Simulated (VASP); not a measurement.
A run of VASP 6.6.1:

INCAR

```
  PREC = Accurate
  ENCUT = 520
  EDIFF = 1E-6
  ISMEAR = 0
  SIGMA = 0.05
  LREAL = False
  LASPH = True
  NELM = 150
  ALGO = Normal
  ISIF = 2
  LWAVE = False
  LCHARG = False
  ISPIN = 2
  MAGMOM = 0 0 0 0 1
  LORBIT = 11
  LDIPOL = True
  IDIPOL = 3
  DIPOL = 0.5 0.5 0.327
  GGA = PE
  IVDW = 12
  NBANDS = 18
```

The input KPOINTS:

```
Automatic mesh
0
Gamma
  9 9 1
```

The input POSCAR:

```
AlPH3
1.0
    3.9064435105      0.0000000000      0.0000000000
   -1.9532217553      3.3830793186      0.0000000000
    0.0000000000      0.0000000000     21.1001168416
Al P H
1 1 3
Direct
    0.3333333333      0.6666666667      0.2945180952
    0.6666666667      0.3333333333      0.2569888770
    0.3333333333      0.6666666667      0.3696717369
    0.6666666667      0.3333333333      0.1895724100
    0.6666666667      1.3333333333      0.5260689751
```

Potentials or basis: VASP PAW PBE potentials, release 64 (Al, P, H).

Run with:

```bash
$ cat potpaw_PBE.64/Al/POTCAR potpaw_PBE.64/P/POTCAR potpaw_PBE.64/H/POTCAR > POTCAR
$ mpirun -np 1 vasp_std > vasp.out
```

Hardware: 1 thread of Intel(R) Xeon(R) 6975P-C (Granite Rapids), on a shared host.

Task: How long does it take, and how much memory?

Result: It took 2 min on 1 thread of Intel(R) Xeon(R) 6975P-C (Granite Rapids) (shared host), peak memory 0.54 GiB. Counts: scf iterations 29, k points 12.
